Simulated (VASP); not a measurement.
Crystal: AlGaN2.

```
Ga Al N
1.0
     3.14504    0.00000    0.00000
    -1.57252    2.72369    0.00000
     0.00000    0.00000    5.09353
Ga Al N
1 1 2
Direct
  0.66667 0.33333 0.50183
  0.33333 0.66667 0.99962
  0.66667 0.33333 0.88647
  0.33333 0.66667 0.37208
```

The cell comes from a database or a generator and needn't be the stable form of this composition.

Base run:

```yaml
Program: VASP 6.6.1
Functional: PBEsol
Potentials_or_basis: VASP PAW PBE potentials, release 64 (Ga_d, Al, N)
Cutoff: 520 eV
k_mesh: 9 × 9 × 5
Occupations: gaussian, width 0.02 eV
Spin: no spin polarisation
```

Its results: band gap on the k mesh 2.85 eV, direct.

**Question.** The run is repeated on the same cell with these changes: functional from PBEsol to HSE06; k mesh from 9 × 9 × 5 to 7 × 7 × 4. What comes out?

**Answer.** Band gap on the k mesh 4.23 eV, direct.

Several settings changed at once, so the effect can't be laid on one alone.

Wall time of the runs with 4 atoms in the input: PBEsol band structure, 37 s; HSE06 band structure, 93 min. They ran on one MPI rank of Intel Xeon 6975P-C (Granite Rapids). The times give a sense of scale, and aren't a controlled comparison. The hosts were shared with other jobs.
